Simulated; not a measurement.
Two free-standing sheets computed with an electronic-structure code: MgF2 (1T monolayer, relaxed with r2SCAN, a = 3.062 Å); TiGe2N4 (MoSi2N4-type monolayer, relaxed with r2SCAN, a = 3.047 Å). Levels count from the vacuum; they are Kohn-Sham or hybrid levels of free sheets, without interface dipoles, strain from stacking or quasiparticle shifts. The cells were built from prototypes, so some may not be known phases; spin polarisation is off.

| level | MgF2 valence top (eV) | MgF2 conduction bottom (eV) | TiGe2N4 valence top (eV) | TiGe2N4 conduction bottom (eV) |
| --- | --- | --- | --- | --- |
| PBE | -9.78 | -2.11 | -6.05 | -5.24 |
| r2SCAN | -10.31 | -1.61 | -6.37 | -5.26 |
| HSE06 | -11.44 | -1.60 | -6.88 | -5.03 |
| PBE0 | -11.86 | -1.26 | -7.25 | -4.69 |

Problem. Work out the band offsets of the pair with HSE06.

Solution. Valence offset: -6.88 − (-11.44) = 4.56 eV, with TiGe2N4 on top. Conduction offset: |-1.60 − (-5.03)| = 3.43 eV, with TiGe2N4 lower.

Problem. Which type of alignment is that, and where do carriers collect?

Solution. Type I: both edges of TiGe2N4 lie inside the gap of MgF2, so electrons and holes collect in TiGe2N4. All levels in the table give this type.

Problem. What is the lattice mismatch?

Solution. (3.047 − 3.062)/3.062 = -0.5 %, small enough for a commensurate stack with little strain.

Problem. Do the edges of TiGe2N4 straddle the water redox levels at pH 0, −4.44 and −5.67 eV?

Solution. The conduction bottom, -5.03 eV, lies 0.59 eV below H⁺/H₂, and the valence top, -6.88 eV, 1.21 eV below O₂/H₂O: no.

Spin-orbit coupling is left out.

Where an edge lies off the special points, it is a point of the mesh or the k point where a search put PBE's edge or least direct gap, reused for the other functionals, whose own edges may lie a little apart; PBE's own value is read along its path and can be a few hundredths of an eV high.

The meshes of the hybrids are coarse, so their gaps aren't converged to the digits shown.

Wall time of the runs with 3 to 7 atoms in the input: PBE band structure (2 runs), 4 to 5.7 s each; r2SCAN single point (2 runs), 8.4 to 11 s each; PBE relaxation (2 runs), 20 to 30 s each; r2SCAN relaxation (2 runs), 28 to 39 s each; HSE06 single point (2 runs), 66 s to 1.7 min each; PBE0 single point (2 runs), 70 s to 1.7 min each. They ran on 4 threads of Arm Neoverse V2 (where recorded). Launch command: `dft run input.yaml --threads 4 --pin off --max-ram 5529MiB --backend cpu --events-out ev --progress --plain --runs-dir out`. This isn't a like-for-like benchmark. Some hosts were shared with other jobs. The program was a development build.
